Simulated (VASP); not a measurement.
Input of a VASP 6.6.1 run:

INCAR

```
SYSTEM = H4C
  PREC = Accurate
  ENCUT = 400
  EDIFF = 1E-6
  ISMEAR = 0
  SIGMA = 0.005
  LREAL = .False.
  LASPH = .True.
  NELM = 60
  ALGO = Fast
  ISIF = 2
  LWAVE = .False.
  LCHARG = .False.
  GGA = PE
  IVDW = 12
  ISYM = 0
```

The input KPOINTS:

```
Automatic mesh
0
Gamma
  1 1 1
  0 0 0
```

Contents of POSCAR:

```
H4C
1.0
   12.2281593986      0.0000000000      0.0000000000
    0.0000000000     12.7281593986      0.0000000000
    0.0000000000      0.0000000000     13.2281593986
C H
1 4
Direct
    0.5031000000      0.5050000000      0.5008000000
    0.5226000000      0.4296000000      0.5363000000
    0.5652000000      0.5632000000      0.5213000000
    0.4228000000      0.5319000000      0.5270000000
    0.5014000000      0.4956000000      0.4185000000
```

Potentials or basis: VASP PAW PBE potentials, release 64 (C, H).

Command:

```console
$ cat potpaw_PBE.64/C/POTCAR potpaw_PBE.64/H/POTCAR > POTCAR
$ mpirun -np 4 vasp_gam > vasp.out
```

(1) Estimate the dispersion energy per atom.

(2) Estimate the largest force.

(3) Estimate the gap between the frontier levels.

Answers

(1) -0.006 eV.

(2) 0.067 eV/Å.

(3) 8.90 eV.

The PBE+D3(BJ) single point behind this (5 atoms in its input) took 17 s (wall time) on 4 MPI ranks of Intel Xeon 6975P-C (Granite Rapids). The host was shared, so the time is rough.
